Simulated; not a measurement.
# Structure optimisation: cadmium, beta-Sn type

Level of theory: DFT, r2SCAN, plane waves (500 eV) with PAW, scalar-relativistic. The PAW files were generated under PBE, with cores re-solved for the functional.

k-point mesh 12×12×8, Fermi-Dirac smearing 0.1 eV, no spin polarisation. Cell and atoms relax.

Starting structure:

```
Cd
1.0
    -2.74816    2.74816    1.50050
     2.74816   -2.74816    1.50050
     2.74816    2.74816   -1.50050
Cd
2
Direct
  0.00000 0.00000 0.00000
  0.75000 0.25000 0.50000
```

**Question.** The pressure at the start is 4.3 GPa. By how much does the volume change?

**Answer.** From 22.66 to 22.32 Å³ per atom, -1.5 %. The final cell has a = 2.913 Å, b = 5.394 Å, c = 5.682 Å.

The cell has left the beta-Sn structure type; it ends in C2/m.

**Question.** How much energy does the relaxation gain?

**Answer.** 164.0 meV per atom.

The k-point mesh keeps fewer symmetry operations than the starting structure has, so the cell can leave it.

The r2SCAN relaxation behind this (2 atoms in its input) took 27 min of wall time on one thread of Intel Xeon Platinum 8259CL (Skylake/Cascade Lake). The host was shared, so the time is rough. The program was a development build.
